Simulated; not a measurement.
2 distorted cells of NiHS2, built from the wurtzite structure, one site taken by a third element. Level of theory: PBE (all-electron LAPW, scalar relativity, no spin–orbit coupling, cores by Dirac's equation, point nuclei). Brillouin zone: 3×3×1 Γ-centred, Fermi–Dirac smearing of 0.15 eV; a denser mesh would shift the values. For a metal, stress, forces and moments on so few k-points can be far from the converged ones. Spin-restricted. So it leaves out the moments that atoms of Ni often carry.

(1) Order these from lowest to highest E − TS per atom, as computed on this mesh.
A.
14.13 Å³ an atom
```xyz
4
Lattice="3.4313 -0.0144 0.0204 -1.7281 3.0567 -0.0714 0.0333 -0.1154 5.4037" Properties=species:S:1:pos:R:3 pbc="T T T"
H    -1.0908    4.6749    0.9658
Ni    0.1035    3.8912    3.8860
S    -1.5787    4.9904    3.1422
S     0.0798    3.8765    5.9513
```
B.
13.59 Å³ an atom
```xyz
4
Lattice="3.5165 -0.0491 -0.1738 -1.8007 2.9763 0.2102 -0.2838 0.2324 5.2617" Properties=species:S:1:pos:R:3 pbc="T T T"
H     1.2292    4.0119    0.4525
Ni    2.9230    2.9362    3.0724
S     1.0252    4.0845    2.4011
S     2.7451    3.1355    4.9140
```

## Answers

(1) A (lowest), B (+0.34 eV an atom).
